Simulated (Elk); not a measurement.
**A metal with nuclear charge 47.00 (Ag)**

Elk 11.2.3 (with local patches), all-electron APW+lo, PBE, scalar-relativistic bands, R·Kmax = 7.5, lmax = 8, energies extrapolated to zero smearing, Fermi–Dirac smearing of 0.054 eV, spheres of 2.60 bohr, meshes bcc 16×16×16, fcc 16×16×16, hcp 15×15×8; all structures at 18.72 Å³/atom, hcp at c/a = 1.62. For eight real non-magnetic metals such differences agreed with a second LAPW code within 2 meV/atom on the same meshes, but the meshes themselves leave up to 10 meV/atom. N(EF) comes from the interpolated density of states. The volume was set, not relaxed.

(1) Which structure is lowest at this volume?

## Answers

(1) fcc, 7 meV/atom below hcp, too close to call on these meshes:

```json
{"structure": "bcc", "E − E(bcc, no spin) (meV/atom)": "0.0", "N(EF), interpolated DOS (states/eV/atom)": "0.30"}
{"structure": "fcc", "E − E(bcc, no spin) (meV/atom)": "-36.1", "N(EF), interpolated DOS (states/eV/atom)": "0.29"}
{"structure": "hcp", "E − E(bcc, no spin) (meV/atom)": "-29.0", "N(EF), interpolated DOS (states/eV/atom)": "0.30"}
```

Time and hardware: 3 timed runs behind this took 28 to 66 s of wall time each, on one thread of Arm Neoverse N1. Launch command: `OMP_NUM_THREADS=1 elk`. The hosts were shared with other jobs.
